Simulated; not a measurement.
# Sc2S: forces and stress of a distorted cell

System: artificial Sc2S in the CdI2 structure, strained and with atoms displaced.

PBE, LAPW, all electrons, scalar-relativistic, point nuclei. Occupations are Fermi–Dirac at 0.15 eV on a coarse k-mesh, 3×3×1 Γ-centred; the results hold for that mesh. In metals such a mesh can move stress, forces and moments by their own size. No spin polarisation. Holes or spare electrons on the non-metal atoms can carry spin, which this run forbids. Atoms are numbered as listed.

```
S Sc
1.0
     3.68978   -0.01701    0.09098
    -1.85962    2.98049   -0.01333
     0.14857    0.06064    5.81995
S Sc
1 2
Direct
  0.77246 0.95512 0.75884
  0.13086 0.64923 0.00152
  0.42167 0.25145 0.53399
```

```tsv
atom	Fx (eV/Å)	Fy (eV/Å)	Fz (eV/Å)
S1	0.213	-0.175	0.621
Sc2	-0.770	-0.649	1.194
Sc3	0.556	0.824	-1.815
```

Stress (GPa; xx, yy, zz, yz, xz, xy; compression positive): 4.54, 6.83, -0.88, -2.79, -4.29, 2.93.

```json
{"All-electron E − TS, for this scheme": "-52457.775 eV", "Pressure": "3.50 GPa", "Largest force": "2.069 eV/Å"}
```

Now r2SCAN by all-electron PAW datasets generated for the cell without frozen cores, scalar-relativistic, point nucleus at the same geometry. How do the results move?

Compared with PBE, the pressure falls by 0.32 GPa to 3.18 GPa, and the forces move by 0.073 eV/Å (r.m.s. over the atoms).

Forces (eV/Å): S1 (0.225, -0.185, 0.645); Sc2 (-0.815, -0.709, 1.220); Sc3 (0.590, 0.895, -1.865).

Switch to LDA (PW92) by all-electron full-potential LAPW, scalar-relativistic, point nucleus, all else held.

Compared with PBE, the pressure goes down by 5.62 GPa to -2.12 GPa, and the forces move by 0.378 eV/Å (r.m.s. over the atoms).

Forces in eV/Å:
```
S1    0.203 -0.171  0.603
Sc2  -0.717 -0.629  0.743
Sc3   0.514  0.800 -1.346
```
